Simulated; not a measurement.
PaC2 in the CaC2-type structure

Computed with an electronic-structure code (plane waves, PAW, 420 eV cutoff): PBEsol, scalar-relativistic, collinear spin, Γ-centred 12×12×12 mesh, 0.05 eV Gaussian smearing; PAW files: the program's generated set soft_2.

```yaml
crystal:
  lattice:
    - [-1.78612, 1.78612, 3.03968]
    - [1.78612, -1.78612, 3.03968]
    - [1.78612, 1.78612, -3.03968]
  atoms:
    - { symbol: Pa, position: [0.00000, 0.00000, 0.00000] }
    - { symbol: C, position: [0.38786, 0.38786, 0.00000] }
    - { symbol: C, position: [0.61214, 0.61214, 0.00000] }
```

The start was a prototype's sites filled with these elements, not a measured cell.

Magnetic state: non-magnetic, site spin moments none.

The cell above was scaled in volume, and shape and atoms were relaxed at each volume within its symmetry. Energies are counted from the cell above.

The cell is relaxed to zero pressure at this level.

| V (Å³/atom) | ΔE (meV/atom) | P (GPa) |
| --- | --- | --- |
| 12.41 | 13.5 | 8.7 |
| 12.67 | 3.3 | 4.1 |
| 12.93 | 0.0 | 0.0 |
| 13.19 | 3.0 | -3.7 |
| 13.45 | 11.7 | -7.0 |

Question: What do the points give for the equilibrium volume, the bulk modulus and its pressure derivative (third-order Birch–Murnaghan)?

Answer: V0 = 12.93 Å³/atom, B0 = 194 GPa, B0′ = 4.5.

B0·V0 = 194.4 GPa × 12.93 Å³ = 15.69 eV/atom sets the scale: near the minimum ΔE ≈ ½ B0 V0 x², with x = V/V0 − 1, and a pressure of 1.9 GPa squeezes the volume by about 1 %. At the ends of the curve: x = −4.0 % predicts 12.6 meV/atom and the run gives 13.5; x = +4.0 % predicts 12.5 meV/atom and the run gives 11.7. Compression costs more and expansion less than the parabola says, since the crystal stiffens as it shrinks; B0′ measures that.

For elements this heavy, spin–orbit coupling would shift levels and gaps; it isn't included here. The run wasn't fully tested for a lower electronic state. The starting moments died out; a magnetic state reached from other starts isn't excluded. The run is a metal.

Of two of the runs behind this (inputs of 3 atoms), the shorter took 17 s of wall time and the longer 28 s, on 4 threads (processor not recorded). For example: PBEsol fixed-volume relaxation, 28 s. Launch command: `dft run input.yaml --threads 4 --pin off --max-ram 4096MiB --backend cpu --events-out ev --progress --plain --runs-dir out`. The program was a development build.
